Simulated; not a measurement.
An input:

```yaml
crystal:
  lattice:
    - [5.5428117696, 0.0, 0.0]
    - [-2.7714058848, 4.8002158009, 0.0]
    - [0.0, 0.0, 17.8284298512]
  atoms:
    - { symbol: Hg, position: [0.0, 0.0, 0.0] }
    - { symbol: Hg, position: [0.0, 0.0, 0.5] }
    - { symbol: Hg, position: [0.3333333333, 0.6666666667, 0.25] }
    - { symbol: Hg, position: [0.6666666667, 0.3333333333, 0.75] }
hamiltonian:
  xc: revpbe
  pseudopotentials:
    kind: paw
    paw:
      Hg: "pseudopotentials/Hg.paw"
basis:
  ecutwfc: 420
  fft_grid_basis: typed
kpoints:
  mp_grid: { grid: [9, 9, 3], shift: [0, 0, 0] }
magnetization:
  spin_polarized: false
scf:
  occupations: { method: fermi_dirac, width: 0.1 }
```

and its output:

```
Engine: dft, aarch64-unknown-linux-gnu
Pseudopotentials: kind: paw
Pseudopotential: Hg, paw, valence charge 20, recommended cutoff 420 eV (normal) 
Functional definition: revPBE
  parameter kappa = 1.245
  parameter beta = 0.06672455060314922
  exchange = pbe_x(kappa = kappa, mu = beta*pi^2/3)
  correlation = pbe_c(beta = beta)
Crystal: 4 atoms, lattice volume = 474.356 Å³
Basis set: ecut = 420 eV, 9335 PW (Γ)
Bands: 46, of which v1, the nominal top of the filled ones, is band 40 counted from 1 (39 counted from 0)
Symmetry: 24 space group operations
Space group: P63/mmc (ITA 194), of the structure as read, at distance tolerance 7.8e-5 Å
k-points: 24 of 243
Non-local potential: Hg, projectors of the file, l = 0: 3, l = 1: 2, l = 2: 2, l = 3: 1
PAW form: soft (Blöchl's): semilocal exchange-correlation on the pseudo side does not see the compensation charge
PAW frozen core: Hg, regenerated for the run's functional, and the local potential with it (the file was generated under x = pbe(κ = 0.804, μ = 0.2195149727645171), c = pbe(β = 0.06672455060314922))
PAW one-centre angular grid: Hg, 590 points (default); XC on 64 Gauss nodes
Initial density: superposition of atomic densities (neutral atoms: chi_scale 0, normalization atom), corrected by the library's trained network
Initial wavefunctions: pseudopotential atomic-orbital guess
Functional: x = revpbe(κ = 1.245, μ = 0.2195149727645171), c = pbe(β = 0.06672455060314922)
SCF iter   1: F=—  HF=-55296.157293 eV  |F-HF|=—  |Δ(HF+E_count)|=         —  Δρ=6.23e-4  dr2=2.97e-3  ethr=1.77e-3  ⟨swp⟩=6.5  Hψ=3878  notcnv=0
SCF iter   2: F=—  HF=-55296.157715 eV  |F-HF|=—  |Δ(HF+E_count)|=   4.22e-4  Δρ=2.01e-4  dr2=3.12e-4  ethr=3.71e-6  ⟨swp⟩=2.1  Hψ=1881  notcnv=0
SCF iter   3: F=—  HF=-55296.157645 eV  |F-HF|=—  |Δ(HF+E_count)|=   6.93e-5  Δρ=8.63e-5  dr2=5.59e-5  ethr=3.90e-7  ⟨swp⟩=3.0  Hψ=1676  notcnv=0
SCF iter   4: F=—  HF=-55296.157688 eV  |F-HF|=—  |Δ(HF+E_count)|=   4.22e-5  Δρ=1.96e-5  dr2=2.26e-6  ethr=6.99e-8  ⟨swp⟩=2.0  Hψ=1676  notcnv=0
SCF iter   5: F=—  HF=-55296.157686 eV  |F-HF|=—  |Δ(HF+E_count)|=   2.08e-6  Δρ=5.42e-6  dr2=1.09e-7  ethr=2.83e-9  ⟨swp⟩=2.0  Hψ=1676  notcnv=0
SCF iter   6: F=-55296.157685 eV  HF=-55296.157685 eV  |F-HF|=2.11e-8  |Δ(HF+E_count)|=   1.64e-7  Δρ=1.53e-6  dr2=9.57e-9  ethr=1.25e-10  ⟨swp⟩=3.0  Hψ=2440  notcnv=0
SCF 1 converged in 6 iterations: F = -55296.157685 eV  dr2 = 9.57e-9
SCF converged after 6 iterations
Free energy (F): -55296.157685 eV
Harris-Foulkes:  -55296.157685 eV  (|F-HF|=2.11e-8)
Internal energy: -55296.157685 eV  (E = F + TS)
E sigma→0 (E₀):  -55296.157685 eV
Fermi energy:    -0.448064 eV
--- Per-component energies (eV) ---
  E_band       = -2681.800420
  E_kinetic    = 2423.448980
  E_local      = -18491.110922  (includes V_loc(G=0)·N_el)
  E_nonlocal   = 290.234304
  E_hartree    = 7962.577561
  E_xc         = -881.430142
  E_vxc        = -1044.567829  (∫ρ·V_xc dr)
  E_paw        = -39827.830202  (= ΣΔE_a)
  E_vpaw       = -1784.965177  (= ΣTr[D̂ρ^β])
  E_aug_tail   = 0.003767  (compensation charges beyond the density's cutoff)
  E_ewald      = -6771.883759
  E_core_change = -0.167274  (= ΣΔE_core)
  E_smearing   = -0.000000  (= −TS)
  E_closure    = -0.000000  (closes the sum)
  Σ components = -55296.157685   (vs F -55296.157685, Δ=0.00e0)
```

The run behind this (4 atoms in its input) took 8.5 s on 2 threads of Arm Neoverse V1. The host was shared with other jobs. The program was a development build.
